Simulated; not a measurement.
# Energy ranking of Si₅PdW structures

The calculation used an electronic-structure code, DFT PBE, scalar-relativistic, plane waves, PAW. All cells share a 420 eV cutoff and Γ-centred k meshes spaced at most about 0.3 Å⁻¹ (about 0.25 or finer for metals, 2π included). No spin polarisation.

Energies over the elements count from the elements' standard structures at the same level, with no fitted energy shifts.

Temperature and zero-point effects are left out. Only the structures computed here compete, so a lower one can exist. For metals, differences of a few meV/atom aren't resolved. Spin–orbit coupling, which can matter for W, is left out.

Invented guesses were relaxed alike, and ends that match in structure were merged. ΔE counts from the first row. Coordination counts Si atoms around Pd and W (those within 1.25 times the shortest such distance or 1.15 times the sum of covalent radii; a plus sign parts nearer from farther groups). The ends were matched against large subsets of the Crystallography Open Database and the Materials Project, so a missing match doesn't prove that a structure is unreported.

| # | reached from | type and space group | atoms | Å³/atom | coordination | ΔE (meV/atom) | gap on mesh (eV) | in databases |
| --- | --- | --- | --- | --- | --- | --- | --- | --- |
| 1 | BaYF5 type (P4/mmm) | P4/mmm (No. 123) | 7 | 15.0 | Pd 8, W 12 | 0 | 0.00 | no match |
| 2 | a cell proposed by chemical analogy | Cmmm (No. 65) | 14 | 15.1 | Pd 10, W 10 | 4 | 0.00 | no match |
| 3 | a cell proposed by chemical analogy | P4/mmm (No. 123) | 7 | 15.8 | Pd 8+4, W 8 | 156 | 0.00 | no match |

The first two are tied within the noise. The first: Space group P4/mmm (No. 123), tetragonal, a = 3.810 Å, c = 7.240 Å. Si on a site of symmetry 2mm has 2 Pd at 2.56 Å, 6 Si at 2.69–2.70 Å and 2 W at 2.70 Å; around Si on a site of symmetry 4/mmm lie 4 W at 2.69 Å and 8 Si at 2.70 Å; Pd is surrounded by 8 Si at 2.56 Å; around W lie 12 Si at 2.69–2.70 Å. Its energy over the elements is +0.12 eV/atom. It can't be a ground state, since the elements alone are lower. An observed structure of this formula, if there is one, may be missing.

```
CELL_PARAMETERS angstrom
3.80963 0.00000 0.00000
0.00000 3.80963 0.00000
0.00000 0.00000 7.23997
ATOMIC_POSITIONS crystal
Si 0.50000 0.00000 0.76381
Si 0.50000 0.00000 0.23619
Si 0.00000 0.50000 0.76381
Si 0.00000 0.50000 0.23619
Si 0.00000 0.00000 0.50000
Pd 0.00000 0.00000 0.00000
W 0.50000 0.50000 0.50000
```

The second: Space group Cmmm (No. 65), orthorhombic, a = 11.043 Å, b = 12.475 Å, c = 3.075 Å. Si on a site of symmetry mmm is surrounded by 4 Pd at 2.54 Å, 4 Si at 2.59 Å and 2 Si at 3.08 Å; Si on a site of symmetry m has 3 Si at 2.43–2.56 Å, 2 W at 2.62 Å, 2 Pd at 2.63 Å and 3 Si at 3.01–3.08 Å; Pd is surrounded by 6 Si at 2.54–2.63 Å, 4 Si at 2.86 Å and 2 Pd at 3.08 Å; W is surrounded by 10 Si at 2.60–2.73 Å and 2 W at 3.08 Å; 2 more sites not described. Counting Si atoms around Pd and W, the first has Pd 8, W 12 and the second has Pd 10, W 10. The second holds Si–Si nets (shortest 2.43 Å); in the first the shortest Si–Si distance is 2.69 Å, near bonding range too. Cells relaxed within their symmetry can be saddle points.
